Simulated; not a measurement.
**Relaxing ruthenium (diamond)**

The calculation used DFT, revPBE, plane waves (420 eV) with PAW, scalar-relativistic. (PAW data from PBE, frozen cores regenerated.)

k-point mesh 10×10×10, Fermi-Dirac smearing 0.1 eV, no spin polarisation. Cell and atoms relax.

Starting structure:

```yaml
crystal:
  lattice:
    - [0.0, 2.635171402, 2.635171402]
    - [2.635171402, 0.0, 2.635171402]
    - [2.635171402, 2.635171402, 0.0]
  atoms:
    - { symbol: Ru, position: [0.125, 0.125, 0.125] }
    - { symbol: Ru, position: [0.875, 0.875, 0.875] }
hamiltonian:
  xc: revpbe
  pseudopotentials:
    kind: paw
    paw:
      Ru: "pseudopotentials/Ru.paw"
basis:
  ecutwfc: 420
  fft_grid_basis: typed
kpoints:
  mp_grid: { grid: [10, 10, 10], shift: [0, 0, 0] }
magnetization:
  spin_polarized: false
scf:
  occupations: { method: fermi_dirac, width: 0.1 }
relax:
  max_steps: 60
  f_tol: 0.01
  cell: {}
```

Problem. The pressure at the start is 23.8 GPa. By how much does the volume change?

Solution. From 18.30 to 20.55 Å³ per atom, 12.3 %. The final cell has a = 5.478 Å.

Problem. How much energy does the relaxation gain?

Solution. 150.0 meV per atom.

Path of the relaxation (the plane waves are chosen anew near the end, which can shift the energy a little):

```json
{"step": "0", "E − E(final) (meV/atom)": "150.01", "V (Å³/atom)": "18.299", "P (GPa)": "23.78", "max force (eV/Å)": "0.000"}
{"step": "1", "E − E(final) (meV/atom)": "6.48", "V (Å³/atom)": "21.044", "P (GPa)": "-3.48", "max force (eV/Å)": "0.000"}
{"step": "2", "E − E(final) (meV/atom)": "1.08", "V (Å³/atom)": "20.649", "P (GPa)": "-0.70", "max force (eV/Å)": "0.000"}
{"step": "3", "E − E(final) (meV/atom)": "0.84", "V (Å³/atom)": "20.552", "P (GPa)": "0.03", "max force (eV/Å)": "0.000"}
{"step": "4", "E − E(final) (meV/atom)": "0.00", "V (Å³/atom)": "20.552", "P (GPa)": "0.03", "max force (eV/Å)": "0.000"}
```

Run time: the revPBE relaxation behind this (2 atoms in its input) took 5.3 s on 2 threads of Arm Neoverse V1. The host was shared, so the time is rough. The program was a development build.
